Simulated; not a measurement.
# RbLaS2 (NaFeO2 type): zero-pressure volume and bulk modulus with PBEsol

The task here is to estimate one member of a computed series from the others.

Method: DFT PBEsol, scalar-relativistic, plane waves, PAW.

2 further runs of the same task are left out: 1 that didn't finish, 1 set aside as unsound or not needed.

### The system as given

The structure is trigonal, space group R-3m (No. 166). Conventional cell: a = 4.304 Å, b = 4.304 Å, c = 22.846 Å, α = 90.00°, β = 90.00°, γ = 120.00°. Around Rb (site symmetry -3m) lie 6 S at 3.38 Å. Around La (site symmetry -3m) lie 6 S at 2.91 Å. S (site symmetry 3m) has 3 La at 2.91 Å and 3 Rb at 3.38 Å as nearest neighbours.

Coordinates:

```
Rb La S
1.0
     2.15194    1.24242    7.61537
    -2.15194    1.24242    7.61537
     0.00000   -2.48485    7.61537
Rb La S
1 1 2
Cartesian
  0.0000 0.0000 11.4231
  0.0000 0.0000 0.0000
  0.0000 0.0000 6.0977
  0.0000 0.0000 16.7484
```

At PBE, an earlier run found 0.76 GPa for this cell of 30.541 Å³/atom (6×6×6 mesh), mesh gap 2.65 eV.

Set-up of the first run:

File input.yaml:

```yaml
crystal:
  lattice:
    - [2.1519397108, 1.2424229713, 7.6153698385]
    - [-2.1519397108, 1.2424229713, 7.6153698385]
    - [0.0, -2.4848459425, 7.6153698385]
  atoms:
    - { symbol: Rb, position: [0.5, 0.5, 0.5] }
    - { symbol: La, position: [0.0, 0.0, 0.0] }
    - { symbol: S, position: [0.266903275, 0.266903275, 0.266903275] }
    - { symbol: S, position: [0.733096725, 0.733096725, 0.733096725] }
basis:
  ecutwfc: 420
  ecutrho_ratio: 4
kpoints:
  mp_grid: { grid: [6, 6, 6] }
hamiltonian:
  xc: pbesol
scf:
  occupations: { method: gaussian, width: 0.05 }
output:
  forces: true
  stress: true
  eigenvalues: true
relax:
  f_tol: 0.02
  max_steps: 40
  cell: { stress_tol: 0.2, fix: [volume] }
```

Launch:

```bash
> dft run input.yaml --threads 4 --pin off --max-ram 6144MiB --backend cpu --events-out ev --progress --plain --runs-dir out
```

Among the steps run: At the given cell; Stepping to 30.336 Å³/atom; Stepping to 29.744 Å³/atom; Volume × 0.98 of the new zero; Volume × 1.02 of the new zero; Volume × 0.96 of the new zero; Volume × 1.04 of the new zero.

One of the session's tables, all rows but one given; the rest of the session is left out.

It belongs to the step «Energy and pressure against volume». 

```
volume (Å³/atom)  energy (meV/atom)  pressure (GPa)
          28.555               6.37            1.80
          29.150               1.51            0.84
          29.744               0.00           -0.01
          30.339                  ?               ?
          30.934               5.60           -1.44
```

Estimate the missing values for volume (Å³/atom) = 30.339.

Worked estimate for «energy (meV/atom)». A straight line through the neighbours (29.744, 0.00) and (30.934, 5.60) gives 0.00 + (5.60 − 0.00) × (30.339 − 29.744) / (30.934 − 29.744) = 2.80; a parabola fitted to 3 rows on both sides gives 1.36.

As computed: energy (meV/atom): 1.47; pressure (GPa): -0.77. In «energy (meV/atom)» the line misses by +1.33 and the parabola by -0.11.

Wall-clock times with 4 atoms in the input, where recorded: PBEsol fixed-volume relaxation (7 runs), 6.8 to 7.3 s each; PBE fixed-volume relaxation, 8.3 s. They ran on 4 threads of Arm Neoverse V1. Each time covers all that its run computed. The hosts were shared, so the times are rough. The program was a development build.
